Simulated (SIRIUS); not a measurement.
Runs of SIRIUS 7.10.0 on TePt. The structure is cubic, space group F-43m (No. 216). Conventional cell: a = 5.746 Å, b = 5.746 Å, c = 5.746 Å, α = 90.00°, β = 90.00°, γ = 90.00°. Around Te (site symmetry -43m) lie 4 Pt at 2.49 Å. Around Pt (site symmetry -43m) lie 4 Te at 2.49 Å. The cell was built by a generator and needn't be a form met in nature.

```tsv
level	gap on the mesh (eV)	pressure (GPa)
GAM	none	(b)
BLYP	none	(a)
PW91	none	19.4
PBEsol	none	(c)
WC	none	15.1
RPBE	none	21.5
revPBE	none	20.9
PBEint	none	15.4
LDA	none	12.1
AM05	none	14.4
```

Alike in all rows: task single point; potentials or basis PseudoDojo 0.4.1 PBE standard (scalar relativistic); no spin polarisation; cell as given; k mesh 7 × 7 × 7; cutoff (eV) 1152; smearing fermi-dirac 0.05 eV.

Question: Estimate the missing entries.

Answer: (a) 25.9; (b) 23.5; (c) 14.5.

Caveats: the potentials were made for another functional, which shifts forces and pressure.

A k mesh can miss the band edges, and the runs leave out spin-orbit coupling on Pt, Te.

A gap of «none» marks a metal or a gap under the smearing width.

Runs at the PBE level aren't shown here.

Run times: 10 timed runs behind this (inputs of 2 atoms) took 43 to 67 s of wall time each (median 43 s), on one thread of Arm Neoverse V2. Of these: LDA single point, 43 s; PBEint single point, 43 s; RPBE single point, 43 s; PW91 single point, 43 s; PBEsol single point, 44 s; GAM single point, 67 s. This isn't a like-for-like benchmark. The hosts were shared with other jobs.
